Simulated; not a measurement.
Polymorphs of LiTa4O

Method: DFT PBE, scalar-relativistic, plane waves, PAW. All cells share a 420 eV cutoff and Γ-centred k meshes spaced at most about 0.3 Å⁻¹ (about 0.25 or finer for metals, 2π included). No spin polarisation.

Formation energies are uncorrected and refer to the elements' standard structures at the same level (O₂ as a molecule).

These are static total energies at zero pressure. Larger cells and other orderings weren't all tried, so the list isn't exhaustive. Spin–orbit coupling, which can matter for Ta, is left out. A magnetic state wasn't ruled out in cells without spin, among them P-6m2 at 16.1 Å³/atom, Cmmm, P4/mmm, P-6m2 at 19.4 Å³/atom, P6/mmm and others.

Invented guesses were relaxed alike, and ends that match in structure were merged. ΔE counts from the first row. Coordination counts Li or Ta atoms around O (for each partner element, those within 1.25 times its shortest distance or 1.15 times the sum of covalent radii, where it is the nearest in units of that sum or under 1.3; a plus sign parts groups by distance over the sum of covalent radii; the shortest distance is added where it exceeds 1.18 times the sum of covalent radii). The ends were matched against large subsets of the Crystallography Open Database and the Materials Project, so a missing match doesn't prove that a structure is unreported.

| # | reached from | type and space group | atoms | Å³/atom | coordination | ΔE (meV/atom) | gap on mesh (eV) | in databases |
| --- | --- | --- | --- | --- | --- | --- | --- | --- |
| 1 | NbWSe4 type (P-6m2) | P-6m2 (No. 187) | 6 | 16.1 | O 6 | 0 | 0.00 | no match |
| 2 | CuTeO4 type (Cmmm) | Cmmm (No. 65) | 6 | 15.5 | O 6 | 551 | 0.00 | no match |
| 3 | random cell | P4/mmm (No. 123) | 6 | 20.9 | O 4 | 853 | 0.00 | no match |
| 4 | NdGaCo4 type (P-6m2) | P-6m2 (No. 187) | 6 | 19.4 | O 6+3 | 1122 | 0.00 | no match |
| 5 | TiVB4 type (P6/mmm) | P6/mmm (No. 191) | 6 | 17.0 | O 12 from 3.0 Å | 1142 | 0.00 | no match |
| 6 | CeYAl4 type (F-43m) | F-43m (No. 216) | 6 | 19.0 | O 12 from 3.2 Å | 1400 | 0.00 | no match |

The lowest: Space group P-6m2 (No. 187), hexagonal, a = 2.887 Å, c = 13.408 Å. Li is surrounded by 6 Li at 2.89 Å and 6 Ta at 3.10 Å; Ta on its first site is surrounded by 9 Ta at 2.89–3.03 Å and 3 Li at 3.10 Å; Ta on its second site is surrounded by 3 O at 2.29 Å and 10 Ta at 2.89–3.13 Å; around O lie 6 Ta at 2.29 Å and 6 O at 2.89 Å. Its energy over the elements is −0.34 eV/atom. Whether it is stable depends on the other phases of the system, which aren't compared here. An observed structure of this formula, if there is one, may be missing.

```
CELL_PARAMETERS angstrom
2.88743 0.00000 0.00000
-1.44372 2.50059 0.00000
0.00000 0.00000 13.40824
ATOMIC_POSITIONS crystal
Li 0.00000 0.00000 0.50000
Ta 0.66667 0.33333 0.69478
Ta 0.00000 0.00000 0.88344
Ta 0.00000 0.00000 0.11656
Ta 0.66667 0.33333 0.30522
O 0.66667 0.33333 0.00000
```

The second: Space group Cmmm (No. 65), orthorhombic, a = 7.479 Å, b = 8.133 Å, c = 3.054 Å. Li is surrounded by 2 Ta at 2.25 Å and 4 Ta at 2.41 Å; Ta on a site of symmetry m2m is surrounded by 1 O at 2.20 Å, 2 Li at 2.41 Å, 6 Ta at 3.05–3.07 Å, 4 Ta at 3.30 Å, 3 Ta at 3.73–3.76 Å and 2 O at 3.77 Å; around Ta on a site of symmetry 2mm lie 2 O at 2.13 Å, 1 Li at 2.25 Å, 7 Ta at 2.97–3.07 Å and 4 Ta at 3.30 Å; around O lie 6 Ta at 2.13–2.20 Å. Counting Li or Ta atoms around O, the first and the second both have O 6. Cells relaxed within their symmetry can be saddle points. Some types were kept out of the candidates beforehand, so the set may lack a known form.
